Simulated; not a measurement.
# Structure optimisation: yttrium, A15

These are results of DFT, LDA (PW92), plane waves (420 eV) with PAW, scalar-relativistic, not measurements. The PAW files were generated under PBE, with cores re-solved for the functional.

k-point mesh 4×4×4, Fermi-Dirac smearing 0.1 eV, no spin polarisation. Cell and atoms relax.

Starting structure:

```yaml
crystal:
  lattice:
    - [6.4158243523, 0.0, 0.0]
    - [0.0, 6.4158243523, 0.0]
    - [0.0, 0.0, 6.4158243523]
  atoms:
    - { symbol: "Y", position: [0.0, 0.0, 0.0] }
    - { symbol: "Y", position: [0.5, 0.5, 0.5] }
    - { symbol: "Y", position: [0.25, 0.0, 0.5] }
    - { symbol: "Y", position: [0.75, 0.0, 0.5] }
    - { symbol: "Y", position: [0.5, 0.25, 0.0] }
    - { symbol: "Y", position: [0.5, 0.75, 0.0] }
    - { symbol: "Y", position: [0.0, 0.5, 0.25] }
    - { symbol: "Y", position: [0.0, 0.5, 0.75] }
hamiltonian:
  xc: lda
  pseudopotentials:
    kind: paw
    paw:
      "Y": "pseudopotentials/Y.paw"
basis:
  ecutwfc: 420
  fft_grid_basis: typed
kpoints:
  mp_grid: { grid: [4, 4, 4], shift: [0, 0, 0] }
magnetization:
  spin_polarized: false
scf:
  occupations: { method: fermi_dirac, width: 0.1 }
relax:
  max_steps: 60
  f_tol: 0.01
  cell: {}
```

Problem. What cell does the relaxation end in?

Solution. Pm-3n with a = 6.246 Å; 30.45 Å³ per atom against 33.01 at the start (-7.8 %).

Problem. How much energy does the relaxation gain?

Solution. 23.2 meV per atom.

Run time: the run behind this (8 atoms in its input) needed 21 s on 2 threads (processor not recorded). The program was a development build.
